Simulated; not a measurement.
## Equation of state of tin, alpha-Sn (diamond)

These are results of DFT, revPBE, plane waves (420 eV) with PAW, scalar-relativistic, not measurements. (PAW data from PBE, frozen cores regenerated.)

The cell is scaled uniformly from the relaxed one, with fractional coordinates and shape fixed. Energies are extrapolated to zero smearing, pressures are those at the given smearing. Magnetic state: spin not included.

```tsv
V (Å³/atom)	E − E₀ (meV/atom)	P (GPa)
33.276	70.3	5.71
34.788	28.3	3.33
36.301	6.3	1.46
37.813	0.0	-0.02
39.326	6.2	-1.19
40.838	22.2	-2.11
42.351	46.1	-2.83
```

Problem. Fit a third-order Birch-Murnaghan equation.

Solution. V₀ = 37.76 Å³/atom, B₀ = 33 GPa, B₀′ = 4.9.

Time and hardware: 7 timed runs behind this (revPBE equation of state; inputs of 2 atoms) took 1.3 to 1.8 s of wall time each (median 1.6 s), on 4 threads (processor not recorded). The program was a development build.
